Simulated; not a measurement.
Relaxed sheet of TaSeS (a trial structure of the 1T type), cell area A = 10.020 Å²:

```yaml
crystal:
  lattice:
    - [3.40144, 0.00000, 0.00000]
    - [-1.70072, 2.94574, 0.00000]
    - [0.00000, 0.00000, 32.00000]
  periodic: [true, true, false]
  atoms:
    - { symbol: Ta, position: [0.00000, 0.00000, 0.50217] }
    - { symbol: S, position: [0.33333, 0.66667, 0.54894] }
    - { symbol: Se, position: [0.66667, 0.33333, 0.44889] }
```

Method: DFT PBE+D3(BJ), scalar-relativistic, plane waves, PAW. Settings: cutoff 420 eV, Γ-centred mesh 15×15×1 on the computed 3-atom cell, Gaussian smearing of 0.10 eV; no spin polarisation. The sheet is isolated along c (Coulomb cut-off).

Under strain along x with y held, atoms relaxed, stress positive in compression; ΔE is the free energy at this smearing, of which the stress is the derivative:

| strain (%) | σxx (N/m) | σyy (N/m) | ΔE (meV/cell) | thickness (Å) |
| --- | --- | --- | --- | --- |
| -2 | 1.977 | 0.421 | 12.33 | 3.231 |
| +2 | -1.788 | -0.389 | 11.49 | 3.173 |

Task: Which in-plane elastic constants follow from the stresses?

Result: Central differences over Δε = 0.04 give C11 = 94.1 N/m from the stress along the strain and C12 = 20.2 N/m from the stress across it. The sheet is hexagonal, so C22 = C11: Poisson's ratio is C12/C11 = 0.22, Young's modulus (C11² − C12²)/C11 = 90 N/m and the shear modulus (C11 − C12)/2 = 36.9 N/m.

Task: Do the energies agree?

Result: The second difference [ΔE(−ε) + ΔE(+ε)]/(A·ε²) = (12.33 + 11.49) meV/(10.020 Å² × 0.0004) × 16.02 N/m per eV/Å² = 95.2 N/m should equal C11 = 94.1 N/m; they differ by 1.2 %, so the two routes agree. The stress in compression and in tension differ in size because of the third-order constants.

Task: The unstrained thickness between the outer atoms is 3.202 Å. How does it respond?

Result: d ln t/dε = (3.173 − 3.231)/(3.202 × 0.04) = -0.45: the sheet thins as it is stretched, as its bonds turn towards the plane.

Spin polarisation was left out, and a magnetic state may lie lower.

Wall times with 3 atoms in the input, where recorded: PBE+D3(BJ) cell relaxation, 1.9 min; PBE+D3(BJ) relaxation (3 runs), 3.1 to 3.9 min each. They ran on one thread (processor not recorded). Each time covers all that its run computed. The program was a development build.
